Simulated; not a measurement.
H started on an O site in rocksalt MgO, 64 atoms, charge −1

All numbers come from an electronic-structure code (PAW, plane waves, no spin–orbit coupling) at the single k point (¼, ¼, ¼) without its symmetry partners. The atoms were relaxed with PBEsol in a fixed cell; other functionals are single points on those atoms unless said otherwise. The valence top and gap of the host come from its small cell on a dense mesh, with the band extrema sought between the mesh points, lined up by the mean potential, PBEsol gap 4.62 eV, HSE06 gap 6.46 eV. The charge correction uses an assumed dielectric constant of 9.8.

Cell: a = 8.429 Å, b = 8.429 Å, c = 8.429 Å, α = 90.00°, β = 90.00°, γ = 90.00°.

Nearest atoms after relaxation, from the placed atom (for vacancies from the middle of the vacant sites): Mg at 1.74 Å, Mg at 1.74 Å, Mg at 1.74 Å, O at 2.19 Å, O at 2.19 Å, O at 2.19 Å, Mg at 2.20 Å, Mg at 3.11 Å.

Chemical potentials μ are those of reference phases of the elements at zero temperature by the same functional (the usual solids, diamond for C, grey Sn, and the molecules H2, N2, O2, F2, Cl2, Br2 and S8).

```tsv
functional	E(defect) − E(host) − Σ nμ + q·E_VBM (eV)	monopole (eV)	alignment (eV)	formation energy at E_F = VBM (eV)	moment (μB)	wall time, shared host
PBEsol	12.65	0.25	0.16	13.06	0 (no spin)	39 s (relaxation)
```

(1) Estimate the formation energy and moment that HSE06 gives on these atoms.

(2) How does the monopole term follow by hand for this cubic cell?

HSE06 one-electron levels near the gap (the ten most localised at most), from the host's valence top, not corrected for the charge's images:

| level (eV) | spin | filling | atoms sharing it | element of the atom with most weight |
| --- | --- | --- | --- | --- |
| 1.08 | both | 2.00 | 5.8 | H |
| 5.01 | both | 2.00 | 9.8 | H |

All elements are taken at their own reference at once; growth conditions shift these energies, within the limits that competing phases set.

One k point and a cell of this size can leave errors of several tenths of an eV in such numbers.

Results:

(1) 14.61 eV at E_F = VBM (14.19 eV before the monopole term 0.25 eV and the alignment 0.17 eV), moment 0 (no spin).

(2) q²·α·e²/(4πε₀)/(2εL) with the Madelung constant α = 2.837 and e²/4πε₀ = 14.40 eV·Å: 1 × 2.837 × 14.40 / (2 × 9.8 × 8.429) = 0.25 eV.
